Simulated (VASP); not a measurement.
# P: on-the-fly training of a machine-learned force field

P, Cmce (no. 64), 32 atoms in the cell. PBE with D3(BJ), machine-learned force field (on-the-fly training); PAW potentials P (PBE set).

Atoms in the training cell: 32; Temperature the field is meant for (K): 300; Ensemble of the training: NVT, Langevin, temperature ramp.

## Input

INCAR:
```
SYSTEM = P
PREC = Normal
ENCUT = 340
EDIFF = 1E-6
ISMEAR = 0
SIGMA = 0.05
ALGO = Normal
LREAL = Auto
LASPH = .True.
NELM = 80
NELMIN = 4
LWAVE = .False.
LCHARG = .False.
GGA = PE
IVDW = 12
KPAR = 2
NCORE = 2
IBRION = 0
NSW = 3000
POTIM = 2
TEBEG = 150
TEEND = 390
ISYM = 0
MDALGO = 3
LANGEVIN_GAMMA = 10
ISIF = 2
RANDOM_SEED = 828546 0 0
ML_LMLFF = .True.
ML_MODE = train
NWRITE = 0
ML_MCONF = 600
ML_MB = 1200
```

KPOINTS:
```
k-points
0
Monkhorst-Pack
  2 2 1
```

POSCAR:
```
P
1.0
    1.647743124100      5.465037725100      4.543635590000
    1.647743124100     -5.465037725100      4.543635590000
   13.181944992800      0.000000000000      0.000000000000
P
32
Direct
    0.881354622031      0.704180862125      0.048157929020
    0.897225067065      0.693038807134      0.303130748103
    0.390900150259      0.207802420558      0.172646704748
    0.883618575134      0.688910139146      0.560874920618
    0.400387224917      0.191107065402      0.421701496854
    0.882124644843      0.691329795402      0.795434070793
    0.382875823062      0.196519841027      0.674711223787
    0.386026344617      0.195005218009      0.929889856531
    0.603442691004      0.786045548165      0.078178510600
    0.603208508648      0.805689757369      0.322719163226
    0.109598977697      0.301085560319      0.192795410825
    0.601367111703      0.804585912321      0.572870623886
    0.103780386838      0.310372802679      0.443263470943
    0.620891187821      0.799756385944      0.817369646916
    0.103955139589      0.292681209058      0.691327033387
    0.096846169839      0.288080879375      0.952034584698
    0.953498316104      0.148020344474      0.111247702763
    0.945346028242      0.128956893917      0.360334566560
    0.453502441778      0.654443636855      0.234998809974
    0.966137910304      0.131153948018      0.615424842161
    0.449160354803      0.631644337368      0.493745550351
    0.953345311675      0.130233292707      0.864233927298
    0.452456648587      0.644403398438      0.738751849289
    0.449314691306      0.642701194384      0.986837066389
    0.552615603389      0.370398296422      0.010092190969
    0.536387998114      0.357861163045      0.257308583405
    0.043058341025      0.855303677471      0.142106096459
    0.546796323914      0.350459035181      0.507672273806
    0.046918330531      0.848463633634      0.382287161037
    0.548471777848      0.356832271996      0.760369358325
    0.055385535473      0.848973560258      0.636708894562
    0.040014581143      0.868466254056      0.880707931900
```

Commands:
```
cat potpaw_PBE.64/P/POTCAR > POTCAR
# POSCAR: the crystal's sites, moved at random by about 0.06 A along each axis
mpirun -np 4 vasp_std > vasp.out
cp ML_ABN ../ML_AB.train
```

## Result

- MD steps with a DFT calculation: 85
- MD steps: 3000
- Force error on the training data while learning (meV/Å): 42.1
- Energy error on the training data while learning (meV/atom): 0.584
- Last threshold of the force error (eV/Å): 0.0169

Errors on the training data as learning went on:

| MD step | Energy (meV/atom) | Forces (meV/Å) | Stress (kbar) |
|---|---|---|---|
| 1 | 0.337 | 66.2 | 77.07 |
| 3 | 0.018 | 61.6 | 0.14 |
| 5 | 0.034 | 43.2 | 0.21 |
| 7 | 0.124 | 34.4 | 0.16 |
| 9 | 0.162 | 31.1 | 0.32 |
| 11 | 0.288 | 30.6 | 0.45 |
| 20 | 0.400 | 29.8 | 0.44 |
| 193 | 0.341 | 32.4 | 0.73 |
| 382 | 0.358 | 32.9 | 0.81 |
| 1132 | 0.487 | 35.0 | 0.84 |
| 1593 | 0.440 | 36.4 | 0.83 |
| 2039 | 0.492 | 38.5 | 0.82 |
| 2574 | 0.496 | 40.7 | 0.82 |
| 2795 | 0.539 | 41.8 | 0.88 |

DFT calculations in each fifth of the run: 33, 11, 13, 14, 14.

ML_LOGFILE:
```
ML_LOGFILE 0.2.5

* MEMORY INFORMATION ********************

Estimated memory consumption for ML force field generation (MB):

Persistent allocations for force field  :    200.7
|
|-- CMAT for basis  :     15.1
|-- SINV for basis  :      7.5
|-- FMAT for basis  :    170.1
|-- DESC for basis  :      0.8
|-- DESC product matrix  :      3.8

Persistent allocations for ab initio data     :      1.7
|
|-- Ab initio data  :      1.6
|-- Ab initio data (new)  :      0.1

Temporary allocations for sparsification  :    174.0
|
|-- SVD matrices  :    173.9

Other temporary allocations  :     27.0
|
|-- Descriptors  :      7.6
|-- Regression  :     12.1
|-- Prediction  :      7.3

Total memory consumption  :    407.1

********************

* MACHINE LEARNING SETTINGS ********************

General settings
------------------------------------------------------------
Machine learning operation mode in strings (supertag)  :         train (I) ML_MODE
Machine learning operation mode  :             0     ML_ISTART
Machine learning force field type  :        kernel     ML_TYPE
Controls the verbosity of the output at each MD step when machine learning is used  :             1     ML_OUTPUT_MODE
[... 435 lines left out ...]

Program part                                         system clock (sec)       cpu time (sec)
---------------------------------------------------|--------------------|-------------------
Setup (file I/O, parameters,...)                   |              0.157 |              0.142
Descriptor and design matrix                       |              5.039 |              4.918
Sparsification of configurations                   |              0.787 |              0.775
Regression                                         |              0.524 |              0.492
Prediction                                         |             24.349 |             24.076
---------------------------------------------------|--------------------|-------------------
TOTAL                                              |             30.856 |             30.404

********************
```

Limits: These errors are on the data that the field was fitted to, not on fresh structures.

VASP 6.6.1 took 752 s on 4 cores (AMD EPYC 9R45 (Zen 5)), a shared host.
